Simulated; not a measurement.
## TiH2, before and after

Recipe of this trial structure of TiH2: random cell by space group and Wyckoff sites (P4/mmm, No. 123). The dimensions are guesses.

POSCAR.start

```
Ti H
1.0
     3.37555    0.00000    0.00000
     0.00000    3.37555    0.00000
     0.00000    0.00000    2.09662
Ti H
1 2
Direct
  0.50000 0.50000 0.50000
  0.00000 0.00000 0.50000
  0.00000 0.00000 0.00000
```

Theory: DFT PBE, scalar-relativistic, plane waves, PAW. Cutoff 420 eV, Gaussian smearing, Γ-centred meshes. Cell and atoms relax first on a coarse mesh and then on a finer one. In between, the cell is made exact in the group found at 0.06 Å. In metals the finer mesh still leaves noise of several meV/atom or more. The steps can't lower the symmetry of their start. No spin polarisation in the relaxation; trial moments died out in a coarse test.

POSCAR.end

```
Ti H
1.0
     2.74795    0.00000    0.00000
     0.00000    2.74795    0.00000
     0.00000    0.00000    2.92744
Ti H
1 2
Direct
  0.50000 0.50000 0.50000
  0.00000 0.00000 0.50000
  0.00000 0.00000 0.00000
```

The symmetry stays P4/mmm (No. 123). The volume per atom shrinks by 7.5 %, from 8.0 to 7.4 Å³. The shortest distance goes from 1.05 Å (H–H) to 1.46 Å (H–H). The ratio c/a of the conventional cell changes by a factor of 1.72. The energy falls by about 0.64 eV/atom (the start's value is from the coarse mesh).

* Volume per atom: 7.37 Å³
* Density: 3.75 g/cm³
* Formation energy: +0.26 eV/atom
* Gap on the 16×16×16 mesh of the 3-atom cell: 0 eV (a metal)

The zero of energy is the elements' standard structures at the same level (H₂ as a molecule); no fitted shifts are applied. It can't be a ground state, since the elements alone are lower.

The last run used Gaussian smearing of 0.10 eV. With hydrogen, zero-point motion can shift formation energies by some tens of meV/atom. A structure relaxed within its symmetry needn't be a true minimum. In all, the 3 runs took 79 s on 1 thread of Arm Neoverse N1, with other jobs on the host.
